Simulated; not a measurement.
Method: DFT PBE, scalar-relativistic, plane waves, PAW. All cells share a 420 eV cutoff and Γ-centred k meshes spaced at most about 0.3 Å⁻¹ (about 0.25 or finer for metals, 2π included). No spin polarisation.

All energies are static (0 K, no zero-point motion).

Task: Which of these relaxed structures of HfBr3F2 is the lowest in energy?
1. Space group P4/mmm (No. 123), tetragonal, a = 5.909 Å, c = 13.253 Å. Hf is surrounded by 4 F at 2.09 Å and 2 Br at 2.52 Å; around Br on a site of symmetry 4mm lies 1 Br at 2.31 Å; Br on a site of symmetry 2mm is surrounded by 1 Hf at 2.52 Å; F has 2 Hf at 2.09 Å.
2. Space group P4/mmm (No. 123), tetragonal, a = 4.151 Å, c = 11.201 Å. Hf has 4 F at 2.08 Å and 2 Br at 2.52 Å; Br on a site of symmetry 4mm is surrounded by 1 Hf at 2.52 Å, 4 F at 3.26 Å and 8 Br at 4.15–4.26 Å; Br on a site of symmetry 4/mmm is surrounded by 12 Br at 4.15–4.26 Å (long against covalent radii, as for large ions); around F lie 2 Hf at 2.08 Å.
3. Space group Imm2 (No. 44), orthorhombic, a = 4.178 Å, b = 9.608 Å, c = 8.591 Å. Around Hf lie 1 F at 1.90 Å, 2 F at 2.09 Å and 3 Br at 2.59–2.69 Å; around Br on a site of symmetry mm2 lies 1 Hf at 2.69 Å; Br on a site of symmetry m has 1 Hf at 2.59 Å; F on its first site is surrounded by 1 Hf at 1.90 Å; 1 more site not described.

Result: 1. The next of these, cell 3, lies 109 meV/atom higher. Counting Br or F atoms around Hf (for each partner element, those within 1.25 times its shortest distance or 1.15 times the sum of covalent radii, where it is the nearest in units of that sum or under 1.3): cell 1 has Hf 6; cell 3 has Hf 6; cell 2 has Hf 6. Cell 1 holds Br–Br pairs (shortest 2.31 Å) (bonds between like non-metal atoms; other contacts aren't counted). All come from invented guesses.

Weakly bound directions are ill-defined at this level, which has no dispersion term (P4/mmm at 38.6 Å³/atom, Imm2, P4/mmm at 32.2 Å³/atom), and this can change margins and order among such cells. Spin–orbit coupling, which can matter for Hf, is left out. In Imm2, P4/mmm at 32.2 Å³/atom an odd number of electrons in the primitive cell allows no gap without spin; a larger cell or a magnetic state could open one. A magnetic state wasn't ruled out in cells without spin, among them Imm2, P4/mmm at 32.2 Å³/atom. Cells relaxed within their symmetry can be saddle points. Some structure types and database cells were kept out of the candidates from the start, so a known form may be missing.
